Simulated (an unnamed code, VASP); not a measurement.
**Two plane-wave programs on Si**

```
Si
1.0
     4.50129    0.00000    0.00000
    -2.25064    3.89823    0.00000
     0.00000    0.00000    2.51491
Si
3
Cartesian
  0.0000 0.0000 0.0000
  0.0000 2.5988 1.2575
  2.2506 1.2994 1.2575
```

Alike in both runs: task relaxation of cell and atoms; functional PBE; k mesh 12 × 12 × 18; occupations gaussian, width 0.1 eV; no spin polarisation.

```csv
,VASP,unnamed code
version,VASP 6.6.1,unnamed code
potentials or method,"VASP PAW PBE potentials, release 64 (Si)","scalar-relativistic, plane waves, PAW"
plane-wave cutoff (eV),600,420
valence electrons in the cell,12,12
```

|  | VASP | unnamed code | unnamed code less VASP |
| --- | --- | --- | --- |
| gap on the k mesh at the Fermi level, each at its own relaxed structure (eV) | none | none | - |
| relaxed volume (Å³/atom) | 14.73 | 14.75 | +0.013 |
| relaxed cell length with the largest relative difference (Å) | 2.592 | 2.593 | +0.0010 |
| energy change over the relaxation (meV/atom) | -8 | -8 | 0.0 |

A gap of «none» marks a metal or a gap that the smearing closes.
